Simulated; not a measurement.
**NiO, rocksalt type: two electronic states of one cell**

Aim: solve NiO, rocksalt type (a known structure type filled with other elements, at an estimated volume) from each of its saved states, at one geometry and mesh, and see which is lowest and how they differ.

Computed, not measured: unnamed code, DFT, PBE, with U_eff = 2.11 eV on Ni d, plane waves, PAW.

### 1 The structure

The structure is cubic, space group Fm-3m (No. 225). Conventional cell: a = 4.202 Å, b = 4.202 Å, c = 4.202 Å, α = 90.00°, β = 90.00°, γ = 90.00°. Around Ni (site symmetry m-3m) lie 6 O at 2.10 Å. Around O (site symmetry m-3m) lie 6 Ni at 2.10 Å.

Coordinates:

```
Ni O
1.0
     4.20231    2.10115    2.10115
     2.10115    4.20231    2.10115
     2.10115    2.10115    4.20231
Ni O
2 2
Direct
  0.00000 0.00000 0.00000
  0.50000 0.50000 0.50000
  0.25000 0.25000 0.25000
  0.75000 0.75000 0.75000
```

The states: A, Ni1 down, Ni2 up (collinear spin); B, Ni1 up, Ni2 up (collinear spin). Each run reads its own saved solution as saved_state.

### 2 State A: the run

input.yaml

```yaml
crystal:
  lattice:
    - [4.20230503, 2.10115251, 2.10115251]
    - [2.10115251, 4.20230503, 2.10115251]
    - [2.10115251, 2.10115251, 4.20230503]
  atoms:
    - { symbol: Ni, position: [0.0, 0.0, 0.0], spin: -1.0 }
    - { symbol: Ni, position: [0.5, 0.5, 0.5], spin: 1.0 }
    - { symbol: O, position: [0.25, 0.25, 0.25] }
    - { symbol: O, position: [0.75, 0.75, 0.75] }
kpoints:
  mp_grid: { grid: [7, 7, 7], shift: [0, 0, 0] }
  band_path:
    path:
      - [0.0, 0.0, 0.0]
      - [0.5, 1.0, 0.5]
      - [0.875, 1.25, 0.875]
      - [1.125, 1.125, 0.75]
      - [0.0, 0.0, 0.0]
      - [1.0, 1.0, 1.0]
      - [1.0, 1.25, 0.75]
      - [0.5, 1.0, 0.5]
    npoints: 8
magnetization:
  spin_polarized: true
scf:
  occupations: { method: fermi_dirac }
  lower_state_search: "off"
  max_iter: 200
hamiltonian:
  pseudopotentials: { kind: paw }
  xc: pbe
  hubbard:
    projectors: all-electron-ortho-atomic
    sites: [{ species: Ni, l: d, u_eff: 2.11 }]
basis:
  ecutwfc: 420
  fft_grid_basis: typed
output:
  forces: true
  stress: true
  eigenvalues: true
  bader: true
  populations: true
  elf: true
  write_potential: true
  volumetric_format: npy
  dos:
    e_range: [-12, 8]
    de: 0.05
    projected: { site_lists: { Ni: [Ni], O: [O] } }
checkpoint:
  read: saved_state
```

The program printed (excerpt; [...] marks lines left out):

```text
Warning: checkpoint.read: basis.xc_grid differs: saved 1, current 2 (points along each axis for each point of the dense box; where the key is left out runs that use forces, runs that use the stress, dielectric runs by a finite field, finite-displacement phonons, runs of [...]
Warning: RAYON_NUM_THREADS=1 ignored (pool sized by the plan → 1); use --threads N
Ni: projections on atomic orbitals take those of the free atom [Ne] 3s2 3p6 3d8 4s2, of charge +0.00 (hamiltonian.pseudopotentials.projection_atoms); the dataset's partial waves leave at most 1.6e-6 of an orbital's norm unspanned inside its sphere
O: projections on atomic orbitals take those of the free atom [He] 2s2 2p4, of charge +0.00 (hamiltonian.pseudopotentials.projection_atoms); the dataset's partial waves leave at most 1.9e-8 of an orbital's norm unspanned inside its sphere
[...]
Pseudopotentials: kind: paw
Pseudopotential: Ni, paw, valence charge 18, recommended cutoff 420 eV (normal), Ni.paw
Pseudopotential: O, paw, valence charge 6, recommended cutoff 420 eV (normal), O.paw
Functional definition: PBE
[...]
Crystal: 4 atoms, lattice volume = 37.105 Å³
Basis set: ecut = 420 eV, 707 PW (Γ), exchange–correlation on 72×72×72 points (8 copies of the dense FFT grid, shifted against one another)
Bands: 30, of which v1, the nominal top of the filled ones, is band 24 counted from 1 (23 counted from 0)
Symmetry: 12 space group operations
Space group: R-3m (ITA 166), of the structure as read, at distance tolerance 3.3e-5 Å
[...]
SCF converged after 11 iterations
Magnetization: 0.0000 μB (24.0000 up, 24.0000 down)
Absolute magnetization: 3.3391 μB (∫|ρ↑−ρ↓|, with the PAW one-centre terms)
Spin contamination: 1.7670 ħ² per cell (⟨S²⟩ above its minimum at these occupations)
Per-site moments (μB) at R_I (Å): [(-1.524866609032062, 0.8667254134687497), (1.5248852126136383, 0.8667254134687497), (-9.478198718118427e-6, 0.8667254134687499), (-9.478198718106032e-6, 0.8667254134687497)]
Free energy (F): -12810.943052 eV
[...]
E sigma→0 (E₀):  -12810.943045 eV
Entropy (-TS):   -0.000014 eV (-0.003 meV/atom)
Fermi energy:    14.006895 eV
[...]
--- Forces (eV/Å), atoms counted from 1 ---
  atom   1  Ni    -0.00000000     0.00000000     0.00000000
  atom   2  Ni    -0.00000000     0.00000000     0.00000000
  atom   3  O     -0.00001285    -0.00001285    -0.00001285
  atom   4  O      0.00001285     0.00001285     0.00001285
[...]
--- Stress (GPa, compression-positive) ---
        1.684436      -0.154571      -0.154571
       -0.154571       1.684436      -0.154571
       -0.154571      -0.154571       1.684436
  P = ⅓ Tr σ = 1.6844 GPa (16.844 kbar)
--- Band table (eV; the first three rows and the last of 88) ---
[...]
Occupation matrices written to <dir>
--- Löwdin populations: 4 sites ---
  site symbol       q [e]    m [muB]
     0     Ni     16.9056    -1.5037
     1     Ni     16.9056     1.5038
     2      O      6.9828    -0.0000
     3      O      6.9828    -0.0000
  spilling = 0.004651 (of n_electrons = 48.000000)
--- Bader charges: 4 sites ---
  site symbol  charge [e]  shift [e]    m [muB]
     0     Ni      1.1743     0.0034    -1.5371
     1     Ni      1.1743     0.0034     1.5371
     2      O     -1.1743     0.0034     0.0000
     3      O     -1.1743     0.0034     0.0000
  estimated error of the sums over rays = 3.5e-4 e
```

Wall time 37 s (1 thread of an Arm CPU, shared host); peak memory 0.43 GiB.

### 3 State A: levels and charges

States per cell by energy window, from dos.tsv and pdos.tsv (tetrahedra; eV from the Fermi level):

| from | to | total | up | down | Ni d | O p |
| --- | --- | --- | --- | --- | --- | --- |
| -8.0 | -7.0 | 1.34 | 0.67 | 0.67 | 0.31 | 0.80 |
| -7.0 | -6.0 | 2.60 | 1.30 | 1.30 | 0.63 | 1.68 |
| -6.0 | -5.0 | 4.90 | 2.45 | 2.45 | 2.41 | 2.36 |
| -5.0 | -4.0 | 2.88 | 1.44 | 1.44 | 1.20 | 1.61 |
| -4.0 | -3.0 | 2.45 | 1.22 | 1.22 | 1.99 | 0.43 |
| -3.0 | -2.0 | 7.30 | 3.65 | 3.65 | 5.88 | 1.27 |
| -2.0 | -1.0 | 6.53 | 3.27 | 3.27 | 4.29 | 2.08 |
| -1.0 | 0.0 | 0.00 | 0.00 | 0.00 | 0.00 | 0.00 |
| 0.0 | 1.0 | 0.00 | 0.00 | 0.00 | 0.00 | 0.00 |
| 1.0 | 2.0 | 3.97 | 1.98 | 1.98 | 3.04 | 0.75 |
| 2.0 | 3.0 | 0.07 | 0.04 | 0.04 | 0.03 | 0.02 |
| 3.0 | 4.0 | 0.12 | 0.06 | 0.06 | 0.00 | 0.03 |
| 4.0 | 5.0 | 0.23 | 0.12 | 0.12 | 0.01 | 0.05 |

On the mesh the valence top lies at -1.05 eV and the conduction bottom at 1.04 eV on this scale.

Gathered by element (positive charge: electrons given up): Löwdin charges also hold the electrons that the projection spills.

```
element  atoms  Bader charge (e)  Bader volume (Å³)  Löwdin charge (e)  Bader moment, size (μB)
     Ni      2             +1.17                8.7              +1.09                     1.54
      O      2             -1.17                9.9              -0.98                     0.00
```

The Löwdin projection spills 0.5 % of the electrons and depends on the orbitals chosen; where it disagrees with Bader's partition, neither is an observable.

Eigenvalues of the corrected shells' occupation matrices:

```
atom  shell  spin               eigenvalues
 Ni1      d    up  0.22 0.22 0.99 0.99 0.99
 Ni1      d  down  0.98 0.98 1.00 1.00 1.00
 Ni2      d    up  0.98 0.98 1.00 1.00 1.00
 Ni2      d  down  0.22 0.22 0.99 0.99 0.99
```

The main site moments: Ni1 down, Ni2 up.

### 4 Run from state B

input.yaml: that of step 2 with these lines changed.

```diff
@@ -6,4 +6,4 @@
   atoms:
-    - { symbol: Ni, position: [0.0, 0.0, 0.0], spin: -1.0 }
-    - { symbol: Ni, position: [0.5, 0.5, 0.5], spin: 1.0 }
+    - { symbol: Ni, position: [0.0, 0.0, 0.0], spin: 2.0 }
+    - { symbol: Ni, position: [0.5, 0.5, 0.5], spin: 2.0 }
     - { symbol: O, position: [0.25, 0.25, 0.25] }
@@ -12,13 +12,2 @@
   mp_grid: { grid: [7, 7, 7], shift: [0, 0, 0] }
-  band_path:
-    path:
-      - [0.0, 0.0, 0.0]
-      - [0.5, 1.0, 0.5]
-      - [0.875, 1.25, 0.875]
-      - [1.125, 1.125, 0.75]
-      - [0.0, 0.0, 0.0]
-      - [1.0, 1.0, 1.0]
-      - [1.0, 1.25, 0.75]
-      - [0.5, 1.0, 0.5]
-    npoints: 8
 magnetization:
```

The program printed (excerpt; [...] marks lines left out):

```text
Warning: checkpoint.read: basis.xc_grid differs: saved 1, current 2 (points along each axis for each point of the dense box; where the key is left out runs that use forces, runs that use the stress, dielectric runs by a finite field, finite-displacement phonons, runs of [...]
Warning: RAYON_NUM_THREADS=1 ignored (pool sized by the plan → 1); use --threads N
Ni: projections on atomic orbitals take those of the free atom [Ne] 3s2 3p6 3d8 4s2, of charge +0.00 (hamiltonian.pseudopotentials.projection_atoms); the dataset's partial waves leave at most 1.6e-6 of an orbital's norm unspanned inside its sphere
O: projections on atomic orbitals take those of the free atom [He] 2s2 2p4, of charge +0.00 (hamiltonian.pseudopotentials.projection_atoms); the dataset's partial waves leave at most 1.9e-8 of an orbital's norm unspanned inside its sphere
[...]
Pseudopotentials: kind: paw
Pseudopotential: Ni, paw, valence charge 18, recommended cutoff 420 eV (normal), Ni.paw
[...]
Fermi energy:    14.053351 eV
[...]
--- Forces (eV/Å), atoms counted from 1 ---
  atom   1  Ni     0.00000000    -0.00000000    -0.00000000
  atom   2  Ni    -0.00000000     0.00000000    -0.00000000
  atom   3  O     -0.00000000     0.00000000    -0.00000000
  atom   4  O     -0.00000000     0.00000000     0.00000000
[...]
--- Stress (GPa, compression-positive) ---
        5.781266      -0.001580      -0.001580
       -0.001580       5.781266      -0.001580
       -0.001580      -0.001580       5.781266
  P = ⅓ Tr σ = 5.7813 GPa (57.813 kbar)
--- Band table (eV; the first three rows and the last of 88) ---
[...]
Occupation matrices written to <dir>
--- Löwdin populations: 4 sites ---
  site symbol       q [e]    m [muB]
     0     Ni     16.8637     1.6196
     1     Ni     16.8637     1.6196
     2      O      7.0202     0.3732
     3      O      7.0202     0.3732
  spilling = 0.004837 (of n_electrons = 48.000000)
--- Bader charges: 4 sites ---
  site symbol  charge [e]  shift [e]    m [muB]
     0     Ni      1.2060     0.0035     1.6767
     1     Ni      1.2060     0.0035     1.6767
     2      O     -1.2060     0.0035     0.3181
     3      O     -1.2060     0.0035     0.3181
  estimated error of the sums over rays = 3.3e-4 e
```

It took 34 s on 1 thread of an Arm CPU, shared host; peak memory 0.42 GiB.

### 5 What state B looks like

States per cell by energy window, from dos.tsv and pdos.tsv (tetrahedra; eV from the Fermi level):

| from | to | total | up | down | Ni d | O p |
| --- | --- | --- | --- | --- | --- | --- |
| -9.0 | -8.0 | 0.01 | 0.01 | 0.00 | 0.00 | 0.00 |
| -8.0 | -7.0 | 1.34 | 1.10 | 0.24 | 0.36 | 0.78 |
| -7.0 | -6.0 | 4.07 | 2.72 | 1.35 | 1.56 | 2.21 |
| -6.0 | -5.0 | 2.86 | 1.85 | 1.01 | 1.38 | 1.37 |
| -5.0 | -4.0 | 2.96 | 0.53 | 2.43 | 1.28 | 1.62 |
| -4.0 | -3.0 | 4.97 | 3.85 | 1.12 | 4.07 | 0.82 |
| -3.0 | -2.0 | 6.02 | 3.74 | 2.28 | 4.34 | 1.50 |
| -2.0 | -1.0 | 4.86 | 1.29 | 3.56 | 3.31 | 1.45 |
| -1.0 | 0.0 | 0.91 | 0.91 | 0.00 | 0.31 | 0.59 |
| 0.0 | 1.0 | 0.83 | 0.00 | 0.83 | 0.75 | 0.05 |
| 1.0 | 2.0 | 2.06 | 0.00 | 2.06 | 1.66 | 0.27 |
| 2.0 | 3.0 | 1.15 | 0.03 | 1.12 | 0.77 | 0.32 |
| 3.0 | 4.0 | 0.13 | 0.07 | 0.06 | 0.00 | 0.03 |

On the mesh the valence top lies at -0.27 eV and the conduction bottom at 0.13 eV on this scale.

By element, from the tables in the log (a charge is positive for electrons lost): Löwdin charges also hold the electrons that the projection spills.

```
element  atoms  Bader charge (e)  Bader volume (Å³)  Löwdin charge (e)  Bader moment, size (μB)
     Ni      2             +1.21                8.7              +1.14                     1.68
      O      2             -1.21                9.9              -1.02                     0.32
```

Löwdin charges rest on a small set of atomic orbitals that misses 0.5 % of the electrons, so they need not add up to the cell's charge and can differ from Bader's even in sign.

Occupation eigenvalues of the Hubbard shells:

```csv
atom,shell,spin,eigenvalues
Ni1,d,up,1.00 1.00 1.00 1.00 1.00
Ni1,d,down,0.18 0.18 0.99 0.99 0.99
Ni2,d,up,1.00 1.00 1.00 1.00 1.00
Ni2,d,down,0.18 0.18 0.99 0.99 0.99
```

The main site moments: Ni1 up, Ni2 up.

### 6 The states side by side

| state | free energy (meV/atom) | largest site moment (μB) | size of the net moment (μB/cell) | gap (eV) | pressure (GPa) | largest force (eV/Å) | SCF cycles |
| --- | --- | --- | --- | --- | --- | --- | --- |
| A | 0.0 | 1.52 | 0.00 | 1.96 | 1.7 | 0.00 | 11 |
| B | 95.4 | 1.63 | 3.99 | 0.40 | 5.8 | 0.00 | 10 |

State A wins by 95.4 meV per atom over B. Gaps that take in a band path and gaps read on the mesh alone aren't sampled alike. At the same volume their pressures differ by 4.1 GPa. Every run converged, so convergence alone does not show that a state is the lowest.

Caveats: a band edge lies within two smearing widths of the Fermi level; gaps of Fe, Co and Ni magnets can come out low on these datasets.
